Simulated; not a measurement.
# Na7H8O8: the cost of one run

Computed with an electronic-structure code (DFT PBE, scalar-relativistic, plane waves, PAW, unless a step's input says otherwise).

2 further runs of the same task are left out: 2 set aside as unsound or not needed.

### Step 1. The structure to begin with

It takes space group I-4m2 (No. 119, tetragonal). Conventional cell: a = 8.742 Å, b = 8.742 Å, c = 9.340 Å, α = 90.00°, β = 90.00°, γ = 90.00°. Around Na (site symmetry -4m2) lie 4 O at 2.35 Å. Around Na (site symmetry 2mm) lie 4 O at 2.35 Å. Around Na (site symmetry 2) lie 4 O at 2.35 Å. H (site symmetry m) has 1 O at 0.97 Å as nearest neighbours. O (site symmetry m) has 1 H at 0.97 Å as nearest neighbours.

The input asks for a charge of -1 e on the cell.

Structure file:

```xyz
23
Lattice="4.3709 4.3709 -4.6699 -4.3709 4.3709 4.6699 4.3709 -4.3709 4.6699" Properties=species:S:1:pos:R:3 pbc="T T T"
Na    0.0000    0.0000    4.6699
Na    0.0000    4.3709    0.0000
Na    4.3709    0.0000    0.0000
Na    2.1855    2.1855    0.0000
Na    2.1855    2.1855    4.6699
Na   -2.1855    2.1855    4.6699
Na    2.1855   -2.1855    4.6699
H     0.0000    2.1855    1.8198
H     0.0000    2.1855    6.4897
H     0.0000    6.5564    1.8198
H     4.3709    2.1855    1.8198
H     2.1855    0.0000    2.8502
H    -2.1855    4.3709    2.8502
H     2.1855    4.3709    2.8502
H     2.1855    4.3709   -1.8198
O     0.0000    2.1855    0.8507
O     0.0000    2.1855    5.5206
O     0.0000    6.5564    0.8507
O     4.3709    2.1855    0.8507
O     2.1855    0.0000    3.8193
O    -2.1855    4.3709    3.8193
O     2.1855    4.3709    3.8193
O     2.1855    4.3709   -0.8507
```

It goes back to an entry of the Materials Project, which need not be the stable form.

It is built from the cell relaxed beforehand with the same method (14.87 Å³/atom).

### Step 2. The vacancy and the jump

The supercell lacks one Na atom, at fractional position (0.000, 0.000, 0.000), and holds 23 atoms and a charge of -1 e on a uniform background. Atom 4 (Na), 3.09 Å away, is to jump into the empty site. The cell is fixed.

### Step 3. Relaxing around the vacancy

input.yaml reads:

```yaml
crystal:
  lattice:
    - [4.3709275082, 4.3709275082, -4.6699355811]
    - [-4.3709275082, 4.3709275082, 4.6699355811]
    - [4.3709275082, -4.3709275082, 4.6699355811]
  atoms:
    - { symbol: Na, position: [0.0, 0.5, 0.5] }
    - { symbol: Na, position: [0.5, 0.5, 0.0] }
    - { symbol: Na, position: [0.5, 0.0, 0.5] }
    - { symbol: Na, position: [0.5, 0.25, 0.25] }
    - { symbol: Na, position: [0.5, 0.75, 0.75] }
    - { symbol: Na, position: [0.0, 0.75, 0.25] }
    - { symbol: Na, position: [0.0, 0.25, 0.75] }
    - { symbol: H, position: [0.25, 0.4448370779, 0.1948370779] }
    - { symbol: H, position: [0.25, 0.9448370779, 0.6948370779] }
    - { symbol: H, position: [0.75, 0.9448370779, 0.1948370779] }
    - { symbol: H, position: [0.75, 0.4448370779, 0.6948370779] }
    - { symbol: H, position: [0.25, 0.3051629221, 0.5551629221] }
    - { symbol: H, position: [0.25, 0.8051629221, 0.0551629221] }
    - { symbol: H, position: [0.75, 0.8051629221, 0.5551629221] }
    - { symbol: H, position: [0.75, 0.3051629221, 0.0551629221] }
    - { symbol: O, position: [0.25, 0.341078943, 0.091078943] }
    - { symbol: O, position: [0.25, 0.841078943, 0.591078943] }
    - { symbol: O, position: [0.75, 0.841078943, 0.091078943] }
    - { symbol: O, position: [0.75, 0.341078943, 0.591078943] }
    - { symbol: O, position: [0.25, 0.4089210571, 0.658921057] }
    - { symbol: O, position: [0.25, 0.908921057, 0.1589210571] }
    - { symbol: O, position: [0.75, 0.908921057, 0.658921057] }
    - { symbol: O, position: [0.75, 0.4089210571, 0.1589210571] }
total_charge: -1
basis:
  ecutwfc: 420
kpoints:
  mp_grid: { grid: [4, 4, 4] }
hamiltonian:
  xc: pbe
scf:
  occupations: { method: gaussian, width: 0.05 }
output:
  forces: true
  stress: true
  eigenvalues: true
relax:
  adjacent_minimum: "off"
  f_tol: 0.02
  max_steps: 50
```

Launch:

```sh
> dft run input.yaml --threads 4 --pin off --max-ram 9216MiB --backend cpu --events-out ev --progress --plain --runs-dir out
```

Q: Estimate wall time and peak memory on 4 threads of Arm Neoverse N1, shared host.

About 2.7 min, with a peak of 1 GiB.
